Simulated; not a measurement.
A trial cell of Ga3BSb4, before relaxation:

```
Ga B Sb
1.0
     5.68514    0.00000    0.00000
     0.00000    5.68514    0.00000
     0.00000    0.00000    5.68514
Ga B Sb
3 1 4
Direct
  0.00000 0.50000 0.50000
  0.50000 0.00000 0.50000
  0.50000 0.50000 0.00000
  0.00000 0.00000 0.00000
  0.75000 0.75000 0.25000
  0.75000 0.25000 0.75000
  0.25000 0.75000 0.75000
  0.25000 0.25000 0.25000
```

All numbers below come from DFT PBE, scalar-relativistic, plane waves, PAW. Cutoff 420 eV, Gaussian smearing, Γ-centred meshes. Cell and atoms relax first on a coarse mesh and then on a finer one. In between, the cell is made exact in the group found at 0.06 Å. In metals the finer mesh still leaves noise of several meV/atom or more. The steps can't lower the symmetry of their start. No spin polarisation.

A guess keeps its type if space group and coordination stay and the shape of the cell changes little (axis ratios within about 15 %, angles within 6°); the volume may change.

Task: Does this structure survive the relaxation?

Result: It keeps its type. The symmetry stays P-43m (No. 215). The volume per atom grows by 16.3 %, from 23.0 to 26.7 Å³. The shortest distance goes from 2.46 Å (B–Sb and Ga–Sb) to 2.38 Å (B–Sb). Counting neighbours within 15 % of an atom's shortest distance, the start has B 4, Ga 4, Sb 4 and the end B 4, Ga 4, Sb 4.

The last run used a 6×6×6 mesh for its 8-atom cell and Gaussian smearing of 0.10 eV. Spin–orbit coupling, which can matter for Sb, is left out. Symmetry constrained the relaxation, so the result can be a saddle point.

Wall times with 8 atoms in the input, where recorded: PBE single point, 4.5 s; PBE cell relaxation (2 runs), 28 to 47 s each. They ran on one thread of Intel Xeon 6975P-C (Granite Rapids). Launch command: `dft run input.yaml --threads 1 --pin off --max-ram 2560MiB --backend cpu --events-out ev --progress --plain --runs-dir out`. This isn't a like-for-like benchmark. The hosts were shared, so the times are rough. The program was a development build.
